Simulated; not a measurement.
Input, command and steps of a relaxation.

```yaml
crystal:
  lattice:
    - [4.2465974813, 0.0, 0.0]
    - [-2.1232987407, 3.6776612985, 0.0]
    - [0.0, 0.0, 7.4189106574]
  atoms:
    - { symbol: Ti, position: [0.0, 0.0, 0.25] }
    - { symbol: Ti, position: [0.0, 0.0, 0.75] }
    - { symbol: Ti, position: [0.3333333333, 0.6666666667, 0.5833] }
    - { symbol: Ti, position: [0.6666666667, 0.3333333333, 0.0833] }
    - { symbol: Ti, position: [0.3333333333, 0.6666666667, 0.9167] }
    - { symbol: Ti, position: [0.6666666667, 0.3333333333, 0.4167] }
    - { symbol: B, position: [0.3333333333, 0.6666666667, 0.25] }
    - { symbol: B, position: [0.6666666667, 0.3333333333, 0.75] }
basis:
  ecutwfc: 420
kpoints:
  mp_grid: { grid: [6, 6, 4] }
hamiltonian:
  xc: pbe
scf:
  occupations: { method: gaussian, width: 0.1 }
  lower_state_search: "off"
output:
  forces: true
  stress: true
  eigenvalues: true
relax:
  adjacent_minimum: "off"
  f_tol: 0.04
  max_steps: 70
  cell: { stress_tol: 0.4 }
```

```bash
dft run input.yaml --threads 1 --pin off --max-ram 2560MiB --backend cpu --events-out ev --progress --plain --runs-dir out
```

Computed with DFT PBE, scalar-relativistic, plane waves, PAW.

Of 5 frames 5 are shown, positions in Å and forces in eV/Å; the SCF threshold varies from step to step. Steps run on the plane waves of an earlier cell, with a Pulay correction in the pressure. The basis is chosen afresh for the last frame, the zero of the energies, and at times for earlier ones too; energy and pressure step there, also at an unchanged geometry.

```xyz
8
Lattice="4.2466 0.0000 0.0000 -2.1233 3.6777 0.0000 0.0000 0.0000 7.4189" Properties=species:S:1:pos:R:3:forces:R:3 pbc="T T T" step=1 free_energy_over_end_meV_per_atom=42.19 pressure_GPa=-5.66
Ti    0.0000    0.0000    1.8547    0.0000    0.0000    0.0000
Ti    0.0000    0.0000    5.5642    0.0000    0.0000    0.0000
Ti    0.0000    2.4518    4.3275    0.0000    0.0000   -0.9619
Ti    2.1233    1.2259    0.6180    0.0000    0.0000   -0.9619
Ti    0.0000    2.4518    6.8009    0.0000    0.0000    0.9619
Ti    2.1233    1.2259    3.0915    0.0000    0.0000    0.9619
B     0.0000    2.4518    1.8547    0.0000    0.0000    0.0000
B     2.1233    1.2259    5.5642    0.0000    0.0000    0.0000
8
Lattice="4.0914 0.0000 0.0000 -2.0457 3.5432 0.0000 0.0000 0.0000 7.3770" Properties=species:S:1:pos:R:3:forces:R:3 pbc="T T T" step=2 free_energy_over_end_meV_per_atom=7.24 pressure_GPa=4.36
Ti    0.0000    0.0000    1.8442    0.0000    0.0000    0.0000
Ti    0.0000    0.0000    5.5327    0.0000    0.0000    0.0000
Ti    0.0000    2.3621    4.2510    0.0000    0.0000   -0.2322
Ti    2.0457    1.1811    0.5626    0.0000    0.0000   -0.2322
Ti    0.0000    2.3621    6.8144    0.0000    0.0000    0.2322
Ti    2.0457    1.1811    3.1259    0.0000    0.0000    0.2322
B     0.0000    2.3621    1.8442    0.0000    0.0000    0.0000
B     2.0457    1.1811    5.5327    0.0000    0.0000    0.0000
8
Lattice="4.1132 0.0000 0.0000 -2.0566 3.5621 0.0000 0.0000 0.0000 7.5396" Properties=species:S:1:pos:R:3:forces:R:3 pbc="T T T" step=3 free_energy_over_end_meV_per_atom=0.28 pressure_GPa=-0.59
Ti    0.0000    0.0000    1.8849    0.0000    0.0000    0.0000
Ti    0.0000    0.0000    5.6547    0.0000    0.0000    0.0000
Ti    0.0000    2.3747    4.3261    0.0000    0.0000    0.1537
Ti    2.0566    1.1874    0.5563    0.0000    0.0000    0.1537
Ti    0.0000    2.3747    6.9833    0.0000    0.0000   -0.1537
Ti    2.0566    1.1874    3.2135    0.0000    0.0000   -0.1537
B     0.0000    2.3747    1.8849    0.0000    0.0000    0.0000
B     2.0566    1.1874    5.6547    0.0000    0.0000    0.0000
8
Lattice="4.1067 0.0000 0.0000 -2.0533 3.5565 0.0000 0.0000 0.0000 7.5372" Properties=species:S:1:pos:R:3:forces:R:3 pbc="T T T" step=4 free_energy_over_end_meV_per_atom=-0.23 pressure_GPa=-0.04
Ti    0.0000    0.0000    1.8843    0.0000    0.0000    0.0000
Ti    0.0000    0.0000    5.6529    0.0000    0.0000    0.0000
Ti    0.0000    2.3710    4.3329    0.0000    0.0000    0.0299
Ti    2.0533    1.1855    0.5643    0.0000    0.0000    0.0299
Ti    0.0000    2.3710    6.9730    0.0000    0.0000   -0.0299
Ti    2.0533    1.1855    3.2044    0.0000    0.0000   -0.0299
B     0.0000    2.3710    1.8843    0.0000    0.0000    0.0000
B     2.0533    1.1855    5.6529    0.0000    0.0000    0.0000
8
Lattice="4.1067 0.0000 0.0000 -2.0533 3.5565 0.0000 0.0000 0.0000 7.5372" Properties=species:S:1:pos:R:3:forces:R:3 pbc="T T T" step=5 free_energy_over_end_meV_per_atom=0.00 pressure_GPa=-0.04
Ti    0.0000    0.0000    1.8843    0.0000    0.0000    0.0000
Ti    0.0000    0.0000    5.6529    0.0000    0.0000    0.0000
Ti    0.0000    2.3710    4.3329    0.0000    0.0000    0.0299
Ti    2.0533    1.1855    0.5643    0.0000    0.0000    0.0299
Ti    0.0000    2.3710    6.9730    0.0000    0.0000   -0.0299
Ti    2.0533    1.1855    3.2044    0.0000    0.0000   -0.0299
B     0.0000    2.3710    1.8843    0.0000    0.0000    0.0000
B     2.0533    1.1855    5.6529    0.0000    0.0000    0.0000
```

The start puts this composition into another compound's structure type, which needn't suit it. At the end the space group is P6_3/mmc (tolerance 0.05 Å).

The run took 24 s on 1 thread of Intel(R) Xeon(R) 6975P-C (Granite Rapids), on a shared host, peak memory 0.46 GiB.

The k mesh is coarse.